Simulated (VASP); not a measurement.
## VASP inputs for CdTe (wurtzite)

INCAR

```
PREC = Accurate
NBANDS = 26
ISMEAR = -1
EDIFF = 1E-7
LCHARG = .FALSE.
GGA = PE
LREAL = .FALSE.
NELM = 120
NSW = 0
ENCUT = 520
LWAVE = .FALSE.
IBRION = -1
LASPH = .TRUE.
SIGMA = 0.02
ISIF = 2
```

KPOINTS

```
KPOINTS created by Atomic Simulation Environment
0
Gamma
6 6 4
0 0 0
```

KPOINTS_OPT

```
special points
6
Reciprocal
0.0000000000 0.0000000000 0.0000000000 1
0.5000000000 0.0000000000 0.0000000000 1
0.3333333333 0.3333333333 0.0000000000 1
0.0000000000 0.0000000000 0.5000000000 1
0.5000000000 0.0000000000 0.5000000000 1
0.3333333333 0.3333333333 0.5000000000 1
```

POSCAR

```
Cd Te
 1.0000000000000000
     4.6341083772742424    0.0000000000000000    0.0000000000000000
    -2.3170541886371212    4.0132555786097752   -0.0000000000000000
     0.0000000000000000   -0.0000000000000000    7.5963141862253831
 Cd  Te
   2   2
Cartesian
 -0.0000000000000000  2.6755037190731836  0.0020173601872406
  2.3170541886371208  1.3377518595365918  3.8001744532999311
 -0.0000000000000000  2.6755037190731836  2.8466004596472776
  2.3170541886371208  1.3377518595365918  6.6447575527599678
```

VASP ran with the recommended PBE PAW datasets (36 valence electrons in the cell).

Q: What does this run give?

A: gap between bands v and c 0.69 eV; least direct gap 0.69 eV; pressure 1.1 GPa.

Band v is the last that the valence electrons fill when counted band by band, and c is the next. Levels in eV from the top of v:

```
point    v−1      v     c   c+1
    Γ   0.00   0.00  0.69  1.61
    M  -1.33  -0.73  2.47  2.63
    K  -1.84  -1.66  3.43  4.05
    A  -0.40  -0.40  1.98  1.98
    L  -1.29  -1.29  2.25  2.25
    H  -1.09  -1.09  2.87  2.87
```

Run time: the PBE single point behind this (4 atoms in its input) needed 81 s (wall time) on one MPI rank of Intel Xeon Platinum 8488C. Launch command: `mpirun -np 1 vasp_std`. The host was shared, so the time is rough.
